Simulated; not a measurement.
**PaH3 (BiF3 type): equation of state**

One table from this session's results is given with a row withheld; the runs are named, their logs left out.

Computed with an electronic-structure code (DFT PBEsol, scalar-relativistic, plane waves, PAW, unless a step's input says otherwise).

1 further run of the same task is left out (for a known fault of the program).

## Starting point

It takes space group Fm-3m (No. 225, cubic). Conventional cell: a = 5.237 Å, b = 5.237 Å, c = 5.237 Å, α = 90.00°, β = 90.00°, γ = 90.00°. Around Pa (site symmetry m-3m) lie 8 H at 2.27 Å. H (site symmetry m-3m) has 8 H at 2.27 Å as nearest neighbours. Around H (site symmetry -43m) lie 4 Pa at 2.27 Å and 4 H at 2.27 Å.

Structure file:

```cif
data_structure
_symmetry_space_group_name_H-M 'Fm-3m'
_symmetry_Int_Tables_number 225
_cell_length_a 5.2368
_cell_length_b 5.2368
_cell_length_c 5.2368
_cell_angle_alpha 90.000
_cell_angle_beta 90.000
_cell_angle_gamma 90.000
_cell_volume 143.61
loop_
_atom_site_label
_atom_site_type_symbol
_atom_site_symmetry_multiplicity
_atom_site_Wyckoff_symbol
_atom_site_fract_x
_atom_site_fract_y
_atom_site_fract_z
_atom_site_occupancy
Pa1 Pa 4 a 0.00000 0.00000 0.00000 1
H1 H 4 b 0.50000 0.00000 0.00000 1
H2 H 8 c 0.25000 0.75000 0.75000 1
```

This cell comes from an earlier session at PBEsol: 8.976 Å³/atom at -0.09 GPa, on a 10×10×10 mesh.

Volume factors to run: 0.980, 1.020, 0.960, 1.040.

Set-up of the first run:

input.yaml

```yaml
crystal:
  lattice:
    - [0.0, 2.600816101, 2.600816101]
    - [2.600816101, 0.0, 2.600816101]
    - [2.600816101, 2.600816101, 0.0]
  atoms:
    - { symbol: Pa, position: [0.0, 0.0, 0.0], spin: 1.0 }
    - { symbol: H, position: [0.5, 0.5, 0.5] }
    - { symbol: H, position: [0.25, 0.25, 0.25] }
    - { symbol: H, position: [0.75, 0.75, 0.75] }
basis:
  ecutwfc: 420
  ecutrho_ratio: 4
kpoints:
  mp_grid: { grid: [10, 10, 10] }
hamiltonian:
  xc: pbesol
scf:
  occupations: { method: gaussian, width: 0.05 }
output:
  forces: true
  stress: true
  eigenvalues: true
  populations: true
magnetization:
  spin_polarized: true
```

Launch:

```sh
$ dft run input.yaml --threads 4 --pin off --max-ram 4096MiB --backend cpu --events-out ev --progress --plain --runs-dir out
```

Among the steps run: Volume × 0.980; At 1.020 of the relaxed volume; Scaling the volume by 0.960; Scaling the volume by 1.040.

One of the session's tables, all rows but one given; the rest of the session is left out.

It belongs to the step «Energy and pressure against volume». 

| volume (Å³/atom) | energy (meV/atom) | pressure (GPa) | moment of atom 1 (μB) |
| --- | --- | --- | --- |
| 8.617 | 5.76 | 5.47 | 0.87 |
| 8.796 | ? | ? | ? |
| 8.976 | 0.00 | -0.09 | 0.91 |
| 9.155 | 1.50 | -2.47 | 0.93 |
| 9.335 | 5.51 | -4.64 | 0.95 |

Estimate the missing values for volume (Å³/atom) = 8.796.

Worked estimate for «energy (meV/atom)». A straight line through the neighbours (8.617, 5.76) and (8.976, 0.00) gives 5.76 + (0.00 − 5.76) × (8.796 − 8.617) / (8.976 − 8.617) = 2.89; a parabola fitted to 3 rows on both sides gives 1.43.

The run gave: energy (meV/atom): 1.32; pressure (GPa): 2.56; moment of atom 1 (μB): 0.89. In «energy (meV/atom)» the line misses by +1.57 and the parabola by +0.11.

Limits of these values: Warnings in the runs' records: given moment on shells, stability check not made.

Time and hardware: 5 of the runs behind this (inputs of 4 atoms) took 2 to 3.5 s of wall time each (median 2.1 s), on 4 threads of Arm Neoverse V2. The hosts were shared, and the program was a development build.
